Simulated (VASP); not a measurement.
# SnSe: molecular dynamics with the cell free or held by constraints

SnSe, Fm-3m (no. 225), 8 atoms in the cell. PBE, constrained or biased molecular dynamics; PAW potentials Sn, Se (PBE set).

| Held coordinates | Spread of the volume (Å³) | Time (s) |
|---|---|---|
| none | 1.22 | 91 |
| volume held, shape free | 0.00 | 90 |
| angles held, lengths free | 0.91 | 89 |
| lengths in step, angles held | 0.96 | 94 |

Limits: each run has its own random start, so only a spread that vanishes tells of a constraint; the run is only 0.12 ps long, so its averages are rough.

## Input of the first row

INCAR:
```
  PREC = Normal
  EDIFF = 1E-5
  LREAL = False
  ALGO = Normal
  NELMIN = 4
  ISYM = 0
  LWAVE = False
  LCHARG = False
  IBRION = 0
  ISIF = 3
  TEBEG = 300
  POTIM = 2.0
  RANDOM_SEED = 317344 0 0
  ENCUT = 290
  ISMEAR = 0
  SIGMA = 0.05
  MDALGO = 3
  LANGEVIN_GAMMA = 10 10
  LANGEVIN_GAMMA_L = 10
  PMASS = 1000
  NSW = 60
```

KPOINTS:
```
k-points
0
Gamma
  3 3 3
```

POSCAR:
```
SnSe
1.0
    6.0200000000      0.0000000000      0.0000000000
    0.0000000000      6.0200000000      0.0000000000
    0.0000000000      0.0000000000      6.0200000000
Sn Se
4 4
Direct
    0.0000000000      0.0000000000      0.0000000000
    0.0000000000      0.5000000000      0.5000000000
    0.5000000000      0.0000000000      0.5000000000
    0.5000000000      0.5000000000      0.0000000000
    0.5000000000      0.0000000000      0.0000000000
    0.5000000000      0.5000000000      0.5000000000
    0.0000000000      0.0000000000      0.5000000000
    0.0000000000      0.5000000000      0.0000000000
```

Commands:
```
cat potpaw_PBE.64/Sn/POTCAR potpaw_PBE.64/Se/POTCAR > POTCAR
mpirun -np 4 vasp_std > vasp.out
```

ICONST of row 4:
```
LA 1 2 0
LA 1 3 0
LA 2 3 0
LR 1 0
LR 2 0
LR 3 0
S 1.0 0.0 0.0 0.0 0.0 0.0 0
S 0.0 1.0 0.0 0.0 0.0 0.0 0
S 0.0 0.0 1.0 0.0 0.0 0.0 0
S 0 0 0 1 -1 0 0
S 0 0 0 1 0 -1 0
```

VASP 6.6.1 took 91 s on 4 cores (Intel Xeon Platinum 8488C (Sapphire Rapids)), a shared host.
